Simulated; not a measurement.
A sheet of SnGeCl2 under strain

A free-standing layer, 4 atoms in a cell of 4.509 × 4.509 Å at 120° (chair type), 5.25 Å between its outer nuclei, built from a prototype, its stability not tested in these runs. The program: PBE+D3(BJ), PAW, 420 eV, 12×12×1 mesh. It is strained by x per cent equally along both axes, atoms relaxed; y is the tensile stress along x per length. The small cell can't ripple, as a free sheet would under compression.

| x (%) | y (N/m) |
| --- | --- |
| -4.0 | -1.66 |
| -2.0 | -0.75 |
| 0.0 | 0.00 |
| 2.0 | 0.62 |
| 4.0 | 1.07 |
| 7.0 | ? |

Question: Fit y = c1 x + c2 x² to the other rows, give the stiffness, and predict the missing row.

Answer: Least squares on the rows shown. y = 0.3415 x − 0.01831 x². The stiffness C11 + C12 is 100 c1 = 34 N/m. At x = 7.0 the fit asked for gives 1.49 N/m. The run gave 1.43 N/m, so the fit is 0.06 N/m too high, a small miss on the scale of the series. The form still works here, 38 % of the fitted range beyond its end.

Wall times with 4 atoms in the input, where recorded: PBE+D3(BJ) relaxation (5 runs), 2.6 to 3.2 min each; PBE+D3(BJ) cell relaxation, 2.8 min. They ran on one thread (processor not recorded). This isn't a like-for-like benchmark. The program was a development build.
